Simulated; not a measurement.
# The perfect armchair MoS2 nanoribbon (N = 5, bare edges)

Aim: is the armchair MoS2 nanoribbon (N = 5, bare edges) a metal or a semiconductor?

Method: DFT PBE, plane waves, PAW; relaxation of a wire's period, in the first sound run; inputs show where later runs differ.

**1. The structure**

The cell holds 15 atoms: 5 Mo and 10 S. Cell: a = 13.360 Å, b = 10.120 Å, c = 5.508 Å, α = 90.0°, β = 90.0°, γ = 90.0°. Vacuum lies along a and b. The structure's axis is c.

**2. Relaxing the period**

Band widths follow the bond lengths, so the wire is relaxed first. The atoms and the third cell vector are free; the box across stays fixed as vacuum. Moments are seeded so that a magnetic state can form if it lies lower. A Fermi-Dirac smearing is set since the result may be a metal. The pressure printed is a third of the stress's trace over the whole box, vacuum included; only the stress along the axis is relaxed.

input.yaml

```yaml
crystal:
  lattice:
    - [13.36, 0.0, 0.0]
    - [0.0, 10.12, 0.0]
    - [0.0, 0.0, 5.5079215681]
  atoms:
    - { symbol: Mo, position: [0.261976048, 0.5, 0.0], spin: 0.3 }
    - { symbol: Mo, position: [0.5, 0.5, 0.0] }
    - { symbol: Mo, position: [0.738023952, 0.5, 0.0], spin: 0.3 }
    - { symbol: S, position: [0.261976048, 0.654150198, 0.333333333] }
    - { symbol: S, position: [0.261976048, 0.345849802, 0.333333333] }
    - { symbol: S, position: [0.5, 0.654150198, 0.333333333] }
    - { symbol: S, position: [0.5, 0.345849802, 0.333333333] }
    - { symbol: S, position: [0.738023952, 0.654150198, 0.333333333] }
    - { symbol: S, position: [0.738023952, 0.345849802, 0.333333333] }
    - { symbol: Mo, position: [0.380988024, 0.5, 0.5] }
    - { symbol: Mo, position: [0.619011976, 0.5, 0.5] }
    - { symbol: S, position: [0.380988024, 0.654150198, 0.833333333] }
    - { symbol: S, position: [0.380988024, 0.345849802, 0.833333333] }
    - { symbol: S, position: [0.619011976, 0.654150198, 0.833333333] }
    - { symbol: S, position: [0.619011976, 0.345849802, 0.833333333] }
magnetization:
  spin_polarized: true
kpoints:
  mp_grid: { grid: [1, 1, 15] }
scf:
  occupations: { method: fermi_dirac, width: 0.05 }
hamiltonian:
  xc: pbe
relax:
  cell: { fix: [a, b, alpha, beta, gamma] }
  max_steps: 60
```

On the command line:

```
$ dft run input.yaml --threads 8 --pin off --max-ram 16384MiB --backend cpu --events-out ev --progress --plain --runs-dir out
```

Numbers of over 12 decimals in the logs are rounded to 6 here.

Output:

```text
Engine: dft, x86_64-unknown-linux-gnu
Pseudopotentials: kind: paw
Pseudopotential: Mo, paw, valence charge 14, recommended cutoff 420 eV (normal), Mo.paw
Pseudopotential: S, paw, valence charge 6, recommended cutoff 420 eV (normal), S.paw
Functional definition: PBE
  parameter kappa = 0.804
  parameter beta = 0.066725
  exchange = pbe_x(kappa = kappa, mu = beta*pi^2/3)
  correlation = pbe_c(beta = beta)
Crystal: 15 atoms, lattice volume = 744.689 Å³
Basis set: ecut = 420 eV, 14535 PW (Γ), exchange–correlation on 180×144×80 points (8 copies of the dense FFT grid, shifted against one another)
Bands: 81, of which v1, the nominal top of the filled ones, is band 65 counted from 1 (64 counted from 0)
Symmetry: 4 space group operations
Space group: Pmm2 (ITA 25), of the structure as read, at distance tolerance 9.1e-5 Å
Magnetic group: BNS 25.57 (UNI 155), of the structure as read, at distance tolerance 9.1e-5 Å
k-points: 8 of 15 (time reversal used)
Non-local potential: Mo, projectors of the file, l = 0: 3, l = 1: 2, l = 2: 2, l = 3: 1
Non-local potential: S, projectors of the file, l = 0: 2, l = 1: 2, l = 2: 2
PAW form: soft (Blöchl's): semilocal exchange-correlation on the pseudo side does not see the compensation charge
PAW one-centre angular grid: Mo, 590 points (default); XC on 64 Gauss nodes
PAW one-centre angular grid: S, 110 points (default); XC on 64 Gauss nodes
Initial density: superposition of atomic densities (neutral atoms: chi_scale 0, normalization atom)
Starting moments: Σ|m| = 0.6 μB on 2 of 15 sites
Initial wavefunctions: pseudopotential atomic-orbital guess
Functional: x = pbe(κ = 0.804, μ = 0.219515), c = pbe(β = 0.066725)
SCF iter   1: F=—  HF=-33813.631519 eV  |F-HF|=—  |Δ(HF+E_count)|=         —  Δρ=2.84e-2 (↑2.84e-2 ↓2.74e-2)  dr2=4.17e1  dr2_m=8.78e-3  M=0.149 μB ∫|m|=0.535 μB  β_m=0.30  ethr=3.10e-3  ⟨swp⟩=8.6  Hψ=5945  notcnv=0
Mixer restart at iter 1: flushing history
preconditioner: auto → LDOS  [metal: Δε(μ)=0.079 eV  Ē_g=7.767 eV  σ=0.050 eV  W_gap=0.37  n_scr=108 (ndim 8)  ℏωp=12.9 eV  f_vac=0.523  D(μ)=2.76/eV (n_scr^D=8)]
spin=Collinear: LDOS preconditioning applied to the charge; magnetization (m = ρ↑ − ρ↓) channel mixes plain (no charge-response kernel on spin).
SCF iter   2: F=—  HF=-33806.428318 eV  |F-HF|=—  |Δ(HF+E_count)|=    7.20e0  Δρ=1.14e-2 (↑1.14e-2 ↓1.08e-2)  dr2=6.69e0  dr2_m=5.86e-3  M=0.042 μB ∫|m|=0.552 μB  β_m=0.34  ethr=3.10e-3  ⟨swp⟩=3.0  Hψ=2910  notcnv=0  defer=52
preconditioner: auto → Resta (q_TF=auto, 2.040 Å⁻¹)  ε∞=4.4  [insulator: Δε(μ)=0.248 eV  Ē_g=7.008 eV  σ=0.050 eV  W_gap=0.84  n_scr=108 (ndim 8)  ℏωp=12.9 eV  f_vac=0.531  D(μ)=1.01/eV (n_scr^D=2)  ε∞_Penn≈4.4  vacuum switching on, ρ_ref=3.6e-3 e/Å³]
spin=Collinear: Resta preconditioning applied to the charge; magnetization (m = ρ↑ − ρ↓) channel mixes plain (no charge-response kernel on spin).
SCF iter   3: F=—  HF=-33805.663447 eV  |F-HF|=—  |Δ(HF+E_count)|=   7.65e-1  Δρ=6.93e-3 (↑6.89e-3 ↓6.93e-3)  dr2=1.40e0  dr2_m=2.14e-3  M=0.079 μB ∫|m|=0.517 μB  β_m=0.39  ethr=3.10e-3  ⟨swp⟩=3.1  Hψ=2208  notcnv=0  defer=42
SCF iter   4: F=—  HF=-33805.463501 eV  |F-HF|=—  |Δ(HF+E_count)|=   2.00e-1  Δρ=3.91e-3 (↑3.82e-3 ↓3.91e-3)  dr2=4.46e-1  dr2_m=1.07e-3  M=0.068 μB ∫|m|=0.479 μB  β_m=0.51  ethr=1.08e-3  ⟨swp⟩=2.9  Hψ=1837  notcnv=0  defer=42
SCF iter   5: F=—  HF=-33805.478575 eV  |F-HF|=—  |Δ(HF+E_count)|=   1.51e-2  Δρ=2.65e-3 (↑2.65e-3 ↓2.59e-3)  dr2=4.78e-1  dr2_m=5.63e-4  M=0.041 μB ∫|m|=0.418 μB  β_m=0.42  ethr=3.43e-4  ⟨swp⟩=3.1  Hψ=2190  notcnv=0  defer=42
SCF iter   6: F=—  HF=-33805.437110 eV  |F-HF|=—  |Δ(HF+E_count)|=   4.15e-2  Δρ=7.22e-4 (↑7.20e-4 ↓7.22e-4)  dr2=1.86e-2  dr2_m=3.65e-4  M=0.048 μB ∫|m|=0.387 μB  β_m=0.53  ethr=3.43e-4  ⟨swp⟩=2.9  Hψ=1844  notcnv=0  defer=48
SCF iter   7: F=—  HF=-33805.441390 eV  |F-HF|=—  |Δ(HF+E_count)|=         —  Δρ=5.61e-4 (↑5.61e-4 ↓5.54e-4)  dr2=5.42e-3  dr2_m=1.45e-3  M=0.021 μB ∫|m|=0.247 μB  β_m=0.53  ethr=1.43e-5  ⟨swp⟩=2.0  Hψ=2164  notcnv=0  defer=48
SCF iter   8: F=—  HF=-33805.442023 eV  |F-HF|=—  |Δ(HF+E_count)|=   6.33e-4  Δρ=3.59e-4 (↑3.59e-4 ↓3.42e-4)  dr2=1.23e-3  dr2_m=7.00e-4  M=0.016 μB ∫|m|=0.194 μB  β_m=0.77  ethr=4.17e-6  ⟨swp⟩=1.9  Hψ=1791  notcnv=0  defer=48
SCF iter   9: F=—  HF=-33805.442592 eV  |F-HF|=—  |Δ(HF+E_count)|=   5.69e-4  Δρ=1.60e-4 (↑1.60e-4 ↓1.34e-4)  dr2=4.19e-4  dr2_m=1.14e-4  M=0.007 μB ∫|m|=0.092 μB  β_m=0.83  ethr=9.47e-7  ⟨swp⟩=2.5  Hψ=2616  notcnv=0  defer=48
SCF iter  10: F=—  HF=-33805.442652 eV  |F-HF|=—  |Δ(HF+E_count)|=   6.05e-5  Δρ=8.23e-5 (↑6.43e-5 ↓8.23e-5)  dr2=2.88e-5  dr2_m=3.39e-5  M=0.004 μB ∫|m|=0.052 μB  β_m=0.91  ethr=3.23e-7  ⟨swp⟩=2.0  Hψ=2024  notcnv=0  defer=48
SCF iter  11: F=—  HF=-33805.442714 eV  |F-HF|=—  |Δ(HF+E_count)|=   6.13e-5  Δρ=3.36e-5 (↑3.36e-5 ↓3.02e-5)  dr2=2.97e-5  dr2_m=4.43e-6  M=0.002 μB ∫|m|=0.019 μB  β_m=0.95  ethr=2.22e-8  ⟨swp⟩=2.5  Hψ=2419  notcnv=0  defer=48
SCF iter  12: F=—  HF=-33805.442719 eV  |F-HF|=—  |Δ(HF+E_count)|=   5.74e-6  Δρ=2.36e-5 (↑2.36e-5 ↓2.12e-5)  dr2=3.73e-5  dr2_m=6.42e-7  M=0.001 μB ∫|m|=0.007 μB  β_m=0.74  ethr=2.22e-8  ⟨swp⟩=2.0  Hψ=2312  notcnv=0  defer=48
SCF iter  13: F=—  HF=-33805.442719 eV  |F-HF|=—  |Δ(HF+E_count)|=   6.15e-7  Δρ=1.40e-5 (↑1.28e-5 ↓1.40e-5)  dr2=1.17e-5  dr2_m=4.22e-7  M=0.000 μB ∫|m|=0.005 μB  β_m=0.64  ethr=2.22e-8  ⟨swp⟩=2.0  Hψ=1850  notcnv=0  defer=48
SCF iter  14: F=—  HF=-33805.442719 eV  |F-HF|=—  |Δ(HF+E_count)|=   1.08e-7  Δρ=6.38e-6 (↑4.69e-6 ↓6.38e-6)  dr2=6.16e-7  dr2_m=1.44e-7  M=0.000 μB ∫|m|=0.003 μB  β_m=0.79  ethr=8.99e-9  ⟨swp⟩=2.1  Hψ=1821  notcnv=0  defer=48
SCF iter  15: F=—  HF=-33805.442719 eV  |F-HF|=—  |Δ(HF+E_count)|=   4.10e-7  Δρ=3.02e-6 (↑2.58e-6 ↓3.02e-6)  dr2=1.63e-7  dr2_m=3.84e-8  M=0.000 μB ∫|m|=0.001 μB  β_m=0.88  ethr=4.74e-10  ⟨swp⟩=2.0  Hψ=2374  notcnv=0  defer=48
SCF iter  16: F=—  HF=-33805.442719 eV  |F-HF|=—  |Δ(HF+E_count)|=   8.56e-8  Δρ=2.55e-6 (↑2.44e-6 ↓2.55e-6)  dr2=3.50e-7  dr2_m=1.26e-8  M=0.000 μB ∫|m|=0.001 μB  β_m=0.71  ethr=1.25e-10  ⟨swp⟩=2.0  Hψ=2284  notcnv=0  defer=48
SCF iter  17: F=—  HF=-33805.442719 eV  |F-HF|=—  |Δ(HF+E_count)|=   8.35e-9  Δρ=1.25e-6 (↑1.25e-6 ↓1.21e-6)  dr2=5.79e-8  dr2_m=5.24e-9  M=0.000 μB ∫|m|=0.001 μB  β_m=0.86  ethr=1.25e-10  ⟨swp⟩=2.1  Hψ=1591  notcnv=0  defer=48
SCF iter  18: F=—  HF=-33805.442719 eV  |F-HF|=—  |Δ(HF+E_count)|=   6.18e-9  Δρ=5.65e-7 (↑3.78e-7 ↓5.65e-7)  dr2=7.76e-9  dr2_m=8.95e-10  M=0.000 μB ∫|m|=0.000 μB  β_m=0.78  ethr=4.46e-11  ⟨swp⟩=2.0  Hψ=2247  notcnv=0  defer=48
[...]
relax step   8: F+E_penalty+E_count = -33806.22165348 eV  Δ(F+E_penalty+E_count) = -2.094e-5 eV  max|allowed force component| = 2.978e-3 eV/Å  Δτ_max = 0.0008 Å  P = +0.017 GPa  Ω = 736.043 Å³  fix = [a, b, alpha, beta, gamma]  reactions: a +0.009, b +0.041 GPa  (9 SCF iters, dr2 threshold 6.27e-9 eV, accepted)
iter 1 solved again at ethr=1.97e-7 eV; its pass at ethr=3.10e-3 eV (dr2=2.56e-4 eV) is discarded
SCF iter   1: F=—  HF=-33806.221655 eV  |F-HF|=—  |Δ(HF+E_count)|=         —  Δρ=2.93e-7 (↑2.93e-7 ↓2.91e-7)  dr2=3.05e-9  dr2_m=3.22e-13  M=0.000 μB ∫|m|=0.000 μB  β_m=0.65  ethr=1.97e-7  ⟨swp⟩=4.2  Hψ=10220  notcnv=0
eigensolver tolerance schedule: the retry pair's looser diagonalisation over-reported the residual by 84086.94 of it (diagonalisation noise at an unbounded share of the residual, at the tolerance the schedule requests for it); recorded, not acted on — ethr = c·dr2/N_el stays at c = 1.0e-1
spin=Collinear: Resta preconditioning applied to the charge; magnetization (m = ρ↑ − ρ↓) channel mixes plain (no charge-response kernel on spin).
SCF iter   2: F=—  HF=-33806.221653 eV  |F-HF|=—  |Δ(HF+E_count)|=   1.02e-6  Δρ=2.56e-7 (↑2.56e-7 ↓2.55e-7)  dr2=5.31e-9  dr2_m=1.42e-13  M=0.000 μB ∫|m|=0.000 μB  β_m=0.30  ethr=2.35e-12  ⟨swp⟩=4.5  Hψ=4194  notcnv=0
SCF iter   3: F=—  HF=-33806.221653 eV  |F-HF|=—  |Δ(HF+E_count)|=  6.55e-10  Δρ=1.15e-7 (↑1.15e-7 ↓1.15e-7)  dr2=4.63e-10  dr2_m=1.36e-13  M=0.000 μB ∫|m|=0.000 μB  β_m=0.27  ethr=2.35e-12  ⟨swp⟩=2.1  Hψ=1858  notcnv=0
SCF iter   4: F=—  HF=-33806.221653 eV  |F-HF|=—  |Δ(HF+E_count)|=  6.55e-11  Δρ=8.51e-8 (↑8.51e-8 ↓8.42e-8)  dr2=2.65e-10  dr2_m=9.17e-14  M=0.000 μB ∫|m|=0.000 μB  β_m=0.64  ethr=1.00e-12  ⟨swp⟩=1.0  Hψ=1296  notcnv=0
SCF iter   5: F=—  HF=-33806.221653 eV  |F-HF|=—  |Δ(HF+E_count)|=  4.37e-11  Δρ=4.39e-8 (↑4.39e-8 ↓4.09e-8)  dr2=1.51e-10  dr2_m=3.45e-14  M=0.000 μB ∫|m|=0.000 μB  β_m=0.53  ethr=1.00e-12  ⟨swp⟩=2.0  Hψ=1998  notcnv=0
SCF iter   6: F=-33806.221653 eV  HF=-33806.221653 eV  |F-HF|=1.02e-10  |Δ(HF+E_count)|=  7.28e-12  Δρ=4.57e-8 (↑4.57e-8 ↓4.45e-8)  dr2=1.19e-10  dr2_m=1.81e-14  M=0.000 μB ∫|m|=0.000 μB  ethr=1.00e-12  ⟨swp⟩=4.0  Hψ=3890  notcnv=0
the starting moments were not kept: the SCF closed with an absolute magnetisation of 1.1e-6 μB, where they sum to 0.6 μB in size (2 sites). That is at most 0.1 of that sum. Measured as dr2_m measures the in/out step, that magnetisation stands 5.0e-14 eV from none, at or under the dr2_threshold of 1.5e-10 eV: it is no larger than a step whose dr2_m would equal this threshold.
SCF 9 converged in 6 iterations: F = -33806.221653 eV  dr2 = 1.19e-10
relax step   9: F+E_penalty+E_count = -33806.22165348 eV  Δ(F+E_penalty+E_count) = -3.711e-10 eV  max|allowed force component| = 2.983e-3 eV/Å  Δτ_max = 0.0000 Å  P = +0.017 GPa  Ω = 736.043 Å³  fix = [a, b, alpha, beta, gamma]  reactions: a +0.009, b +0.041 GPa  stress off target by 1.67e-4 GPa on what of the cell is left free  SCF on the basis re-selected at this cell (its energy is not comparable with the rows above)  (6 SCF iters)
basis re-selected at this cell: Δ(F+E_penalty+E_count) = -3.711e-10 eV, ΔP = +0.000 GPa vs the last step (what re-selecting the basis moved, of the pressure what is left beyond the Pulay correction that the steps carried, after the strain that the cell walked since its last selection, with what the two solves' SCF thresholds leave and, on support functions, any second-order correction that the steps lacked; it is no  [...]
SCF converged after 6 iterations
Magnetization: 0.0000 μB (65.0000 up, 65.0000 down)
Absolute magnetization: 0.0000 μB (∫|ρ↑−ρ↓|, with the PAW one-centre terms)
Spin contamination: 0.0000 ħ² per cell (⟨S²⟩ above its minimum at these occupations)
Per-site moments (μB) at R_I (Å): [(1.5184209637042262e-7, 0.943614), (-6.4428134498982e-8, 0.994748), (1.5184209640719748e-7, 0.943614), (-2.8584345667901897e-8, 0.943614), (-2.8584345652149887e-8, 0.943614), (9.996847945130621e-9, 0.994748), (9.996848054218857e-9, 0.994748), (-2.8584345655782454e-8, 0.943614), (-2.8584345631673547e-8, 0.943614), (-8.171563513114212e-8, 0.977258), (-8.171563518753996e-8, 0.977258), (-2.5807010333553e-10, 0.977258), (-2.580700193704349e-10, 0.977258), (-2.580701272967192e-10, 0.977258), (-2.5807002249486167e-10, 0.977258)]
Free energy (F): -33806.221653 eV
Harris-Foulkes:  -33806.221653 eV  (|F-HF|=1.02e-10)
Internal energy: -33806.215147 eV  (E = F + TS)
E sigma→0 (E₀):  -33806.218400 eV
Entropy (-TS):   -0.006506 eV (-0.434 meV/atom)
Fermi energy:    0.587454 eV
--- Per-component energies (eV) ---
  E_band       = -2065.760553
  E_kinetic    = 3268.387516
  E_local      = -34040.430315  (includes V_loc(G=0)·N_el)
  E_nonlocal   = 999.328124
  E_hartree    = 15243.058435
  E_xc         = -1882.893429
  E_vxc        = -2011.383217  (∫ρ·V_xc dr)
  E_paw        = -22008.442348  (= ΣΔE_a)
  E_vpaw       = -767.780650  (= ΣTr[D̂ρ^β])
  E_aug_tail   = 0.000216  (compensation charges beyond the density's cutoff)
  E_ewald      = 4614.776654
  E_smearing   = -0.006506  (= −TS)
  E_closure    = 0.000000  (closes the sum)
  Σ components = -33806.221653   (vs F -33806.221653, Δ=0.00e0)
--- Forces (eV/Å), atoms counted from 1 ---
  atom   1  Mo    -0.00298316    -0.00000000     0.00260182
  atom   2  Mo     0.00000000    -0.00000000     0.00085240
  atom   3  Mo     0.00298316    -0.00000000     0.00260182
  atom   4  S      0.00058415    -0.00023774    -0.00131515
  atom   5  S      0.00058415     0.00023774    -0.00131515
  atom   6  S      0.00000000     0.00031379     0.00060893
  atom   7  S      0.00000000    -0.00031379     0.00060893
  atom   8  S     -0.00058415    -0.00023774    -0.00131515
  atom   9  S     -0.00058415     0.00023774    -0.00131515
  atom  10  Mo     0.00029814     0.00000000    -0.00032155
  atom  11  Mo    -0.00029814     0.00000000    -0.00032155
  atom  12  S      0.00048271    -0.00119115    -0.00034085
  atom  13  S      0.00048271     0.00119115    -0.00034085
  atom  14  S     -0.00048271    -0.00119115    -0.00034085
  atom  15  S     -0.00048271     0.00119115    -0.00034085
  max |Σ_I F_I| component: 6.83e-6 eV/Å
--- Stress (GPa, compression-positive) ---
        0.009298       0.000000       0.000000
        0.000000       0.040712      -0.000000
        0.000000      -0.000000       0.000167
  P = ⅓ Tr σ = 0.0167 GPa (0.167 kbar)
--- Relaxed structure (7 steps of the walk, 7 accepted, 2 SCFs on fresh bases) ---
  F+E_penalty+E_count = -33806.22165348 eV   max|allowed force component| = 2.983e-3 eV/Å   (the final SCF, on the basis selected at the relaxed cell)
  cell:  # Å, volume = 736.0430 Å³
    - [13.36, 0, 0]
    - [0, 10.12, 0]
    - [0, 0, 5.443976]
  atoms:
    - { symbol: Mo, position: [0.275221, 0.500000, 0.021808] }
    - { symbol: Mo, position: [0.500000, 0.500000, -0.011637] }
    - { symbol: Mo, position: [0.724779, 0.500000, 0.021808] }
    - { symbol: S, position: [0.255185, 0.653913, 0.325597] }
    - { symbol: S, position: [0.255185, 0.346087, 0.325597] }
    - { symbol: S, position: [0.500000, 0.648281, 0.335120] }
    - { symbol: S, position: [0.500000, 0.351719, 0.335120] }
    - { symbol: S, position: [0.744815, 0.653913, 0.325597] }
    - { symbol: S, position: [0.744815, 0.346087, 0.325597] }
    - { symbol: Mo, position: [0.374135, 0.500000, 0.508372] }
    - { symbol: Mo, position: [0.625865, 0.500000, 0.508372] }
    - { symbol: S, position: [0.381364, 0.658586, 0.827995] }
    - { symbol: S, position: [0.381364, 0.341414, 0.827995] }
    - { symbol: S, position: [0.618636, 0.658586, 0.827995] }
    - { symbol: S, position: [0.618636, 0.341414, 0.827995] }
```

The job ended after 77 s (8 threads of Intel Xeon Platinum 8559C (Emerald Rapids), shared host; peak memory 2.7 GiB; 9.6 min of CPU time).

Step by step:

```tsv
step	energy less that of the first step (eV)	largest force component (eV/Å)	pressure (GPa)	volume (Å³)
1	0.0000	1.9514	-1.40	744.69
2	-0.6948	0.8520	0.27	734.29
3	-0.7618	0.2442	0.05	734.06
4	-0.7757	0.1399	0.05	733.80
5	-0.7771	0.0703	-0.07	738.01
6	-0.7792	0.0100	0.02	736.04
7*	-0.7789	0.0100	0.02	736.04
8	-0.7789	0.0030	0.02	736.04
9*	-0.7789	0.0030	0.02	736.04
```

Relaxation steps marked * repeat the geometry before them on a plane-wave basis chosen anew for their cell, so energy and pressure can jump there.

The run keeps the 4 symmetry operations that it works with, so distortions that break them were not tested.

```tsv
cell as run	before	after	change
c (Å)	5.508	5.444	-1.2 %
```

The atoms that moved most (Å, along periodic axes as changes of fractional coordinates times the final cell, across vacuum about the mean position):

```tsv
atom	dx	dy	dz	length
Mo1	0.177	0.000	0.119	0.213
Mo3	-0.177	0.000	0.119	0.213
Mo10	-0.092	0.000	0.046	0.102
Mo11	0.092	0.000	0.046	0.102
S9	0.091	0.002	-0.042	0.100
S8	0.091	-0.002	-0.042	0.100
S5	-0.091	0.002	-0.042	0.100
S4	-0.091	-0.002	-0.042	0.100
```

Final coordinates:

```cif
data_structure
_symmetry_space_group_name_H-M 'P 1'
_symmetry_Int_Tables_number 1
_cell_length_a 13.3600
_cell_length_b 10.1200
_cell_length_c 5.4440
_cell_angle_alpha 90.000
_cell_angle_beta 90.000
_cell_angle_gamma 90.000
_cell_volume 736.04
loop_
_atom_site_label
_atom_site_type_symbol
_atom_site_fract_x
_atom_site_fract_y
_atom_site_fract_z
_atom_site_occupancy
Mo1 Mo 0.27522 0.50000 0.02181 1
Mo2 Mo 0.50000 0.50000 0.98836 1
Mo3 Mo 0.72478 0.50000 0.02181 1
S4 S 0.25518 0.65391 0.32560 1
S5 S 0.25518 0.34609 0.32560 1
S6 S 0.50000 0.64828 0.33512 1
S7 S 0.50000 0.35172 0.33512 1
S8 S 0.74482 0.65391 0.32560 1
S9 S 0.74482 0.34609 0.32560 1
Mo10 Mo 0.37413 0.50000 0.50837 1
Mo11 Mo 0.62587 0.50000 0.50837 1
S12 S 0.38136 0.65859 0.82799 1
S13 S 0.38136 0.34141 0.82799 1
S14 S 0.61864 0.65859 0.82799 1
S15 S 0.61864 0.34141 0.82799 1
```

Numbers from this step:

| Quantity | Value |
| --- | --- |
| energy at zero smearing | -33806.2184 eV |
| cell length along the wire | 5.444 Å |

The cell's length comes to 5.444 Å with no moment.

(Continued in part 2 of 4.)

[Logs are printed without paths, hosts, clocks, repeated set-up lines and the standing remarks that a program may print on its own settings, such as how far it seeks lower states.]

[Hosts, paths, dates, database ids (printed as entryN), source tags and the programs' standing remarks are cut or masked in the printed files.]
